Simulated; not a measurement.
# RaS: the cost of one run

Program: an electronic-structure code. Level of theory: DFT LDA, scalar-relativistic, plane waves, PAW. These are calculated values, not measurements.

1 further run of the same task is left out (it didn't finish).

## Step 1: Starting point

It takes space group Pm-3m (No. 221, cubic). The conventional cell has a = 3.833 Å, b = 3.833 Å, c = 3.833 Å, α = 90.00°, β = 90.00°, γ = 90.00°. Around Ra (site symmetry m-3m) lie 8 S at 3.32 Å. S (site symmetry m-3m) is surrounded by 8 Ra at 3.32 Å.

Structure file:

```cif
data_structure
_symmetry_space_group_name_H-M 'Pm-3m'
_symmetry_Int_Tables_number 221
_cell_length_a 3.8331
_cell_length_b 3.8331
_cell_length_c 3.8331
_cell_angle_alpha 90.000
_cell_angle_beta 90.000
_cell_angle_gamma 90.000
_cell_volume 56.32
loop_
_atom_site_label
_atom_site_type_symbol
_atom_site_symmetry_multiplicity
_atom_site_Wyckoff_symbol
_atom_site_fract_x
_atom_site_fract_y
_atom_site_fract_z
_atom_site_occupancy
Ra1 Ra 1 a 0.00000 0.00000 0.00000 1
S1 S 1 b 0.50000 0.50000 0.50000 1
```

This cell comes from an earlier session at LDA: 28.159 Å³/atom at 0.00 GPa, on a 6×6×6 mesh.

The changes: atom 1 (Ra) moved 0.02 Å along z; strain e3 = -0.02, atoms carried along.

## Step 2: Atom 1 (Ra) moved 0.02 Å along z

Input file input.yaml:

```yaml
crystal:
  lattice:
    - [3.8331065738, 0.0, 0.0]
    - [0.0, 3.8331065738, 0.0]
    - [0.0, 0.0, 3.8331065738]
  atoms:
    - { symbol: Ra, position: [0.0, 0.0, 0.0052177] }
    - { symbol: S, position: [0.5, 0.5, 0.5] }
basis:
  ecutwfc: 600
  ecutrho_ratio: 5
kpoints:
  mp_grid: { grid: [6, 6, 6] }
hamiltonian:
  xc: lda
scf:
  occupations: { method: gaussian, width: 0.05 }
output:
  forces: true
  stress: true
  eigenvalues: true
  write_density: true
  write_potential: true
  elf: true
  volumetric_format: npy
```

Command:

```console
dft run input.yaml --threads 4 --pin off --max-ram 4096MiB --backend cpu --events-out ev --progress --plain --runs-dir out
```

What time and memory should one allow on 4 threads of an x86-64 CPU, shared host?

About 3.9 s, with a peak of 0.53 GiB.
